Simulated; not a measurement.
**Levels of theory for In3BAs4 (ordering on zincblende)**

All numbers come from an electronic-structure code. All values are calculated for a non-magnetic cell, which may be hypothetical.

The cell is an ordered 8-atom cell of In3BAs4 on the zincblende lattice (P-4m2); cell and atoms were relaxed with r2SCAN. The symmetry is P-4m2 (No. 115, tetragonal); conventional cell a = 4.037 Å, c = 11.983 Å, 24.42 Å³ an atom. B has 4 As at 2.29 Å; As has 2 B at 2.29 Å and 2 In at 2.61 Å; In has 4 As at 2.59–2.61 Å; As has 4 In at 2.59–2.60 Å; In has 4 As at 2.60 Å.

```xyz
8
Lattice="4.0373 0.0000 0.0000 0.0000 4.0373 0.0000 0.0000 0.0000 11.9833" Properties=species:S:1:pos:R:3 pbc="T T T"
B     0.0000    0.0000    0.0000
As    0.0000    2.0186    1.0768
In    2.0186    2.0186    2.7321
As    2.0186    0.0000    4.3600
In    0.0000    0.0000    5.9917
As    0.0000    2.0186    7.6233
In    2.0186    2.0186    9.2512
As    2.0186    0.0000   10.9065
```

Relaxed lattice by functional, symmetry kept:
```csv
functional,k mesh,a (Å),c (Å),volume (Å³/atom)
PBE,6×6×2,4.079,12.096,25.15
r2SCAN,6×6×2,4.037,11.983,24.42
```

On this one geometry the levels give:

| level | k mesh | gap (eV) | kind | edges | least direct gap (eV) | rough cost |
| --- | --- | --- | --- | --- | --- | --- |
| PBE | 6×6×2 | none (overlap 0.10) | – | – | – | 26 core-seconds |
| PBE+SOC | 6×6×2 | none (overlap 0.03) | – | – | – | 80 core-seconds |
| r2SCAN | 6×6×2 | 0 | – | – | – | 17 core-seconds |
| HSE06 | 4×4×2 | 0.23 | direct | Γ | 0.23 | 4 core-minutes |

All runs use a smearing of 0.02 eV.
Wave cutoffs: 420 eV, 500 eV (r2SCAN).
Costs come from shared machines and give only the order; PBE's includes the band path. The runs had 4 threads of AMD EPYC 9R45 (Zen 5), on a shared host.

With HSE06 the gap is 0.23 eV and direct, at Γ. With PBE+SOC the bands overlap by 0.03 eV (counted from 1, band 102 peaks at Γ and band 103 bottoms out at X): no gap.

The levels disagree on the kind of gap: direct with HSE06; zero gap with r2SCAN; no gap with PBE, PBE+SOC.

Only the levels marked +SOC include spin-orbit coupling.

Overlapping bands make a metal at that level, for which these meshes are coarse; small forces, stresses and energy differences are uncertain. A small overlap in a semilocal functional can be an artefact that a hybrid or GW lifts.

The meshes of the hybrids are coarse, so their gaps aren't converged to the digits shown.
